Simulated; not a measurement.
## NaFeO2-type KLuSe2

Level of theory: DFT, PBE, scalar-relativistic, no spin polarisation; plane waves to 420 eV with PAW datasets, 10×10×10 k-mesh, Gaussian smearing of 0.05 eV. The datasets are the program's generated set soft_2.

```
K Lu Se
1.0
     2.07007    1.19515    7.66761
    -2.07007    1.19515    7.66761
     0.00000   -2.39031    7.66761
K Lu Se
1 1 2
Cartesian
  0.0000 0.0000 11.5014
  0.0000 0.0000 0.0000
  0.0000 0.0000 6.1193
  0.0000 0.0000 16.8836
```

This is a trial structure made by placing the elements on a prototype's sites, so it needn't be the stable form.

| Property | Result |
| --- | --- |
| Space group | R-3m (No. 166) |
| Volume | 28.46 Å³/atom |
| Band gap | 1.99 eV |
| Smallest direct gap | 2.78 eV |
| f electrons (orthogonalised atomic orbitals) | Lu 14.00 |
| Formation energy from the elements (0 K, uncorrected) | -1.71 eV/atom |
| Bulk modulus (Birch–Murnaghan) | 37 GPa |
| Pressure derivative B0′ | 4.5 |

(1) Fill in the Bader charges (PBE).

Answer:

(1) K 0.78; Lu 1.85; Se -1.32 e.

Formal charges K⁺, Lu³⁺, Se²⁻ balance and leave closed shells on every ion, so a band insulator is expected, and the gap is 1.99 eV.

Within 0.6 eV of the edges the projected states are 94 % Se 4p at the top of the valence band and 81 % Lu 5d at the bottom of the conduction band. The lowest excitation takes an electron from Se back to Lu, as in polar semiconductors.

Kohn–Sham gaps of semilocal functionals lie under measured ones, often by a third or more. For elements this heavy, spin–orbit coupling would shift levels and gaps; it isn't included here.

Wall-clock times with 4 atoms in the input, where recorded: PBE fixed-volume relaxation (7 runs), 67 to 84 s each; PBE single point, 87 s. They ran on 2 threads of Arm Neoverse V1. Launch command: `dft run input.yaml --threads 2 --pin off --max-ram 2662MiB --backend cpu --events-out ev --progress --plain --runs-dir out`. Each time covers all that its run computed. The hosts were shared, and the program was a development build.
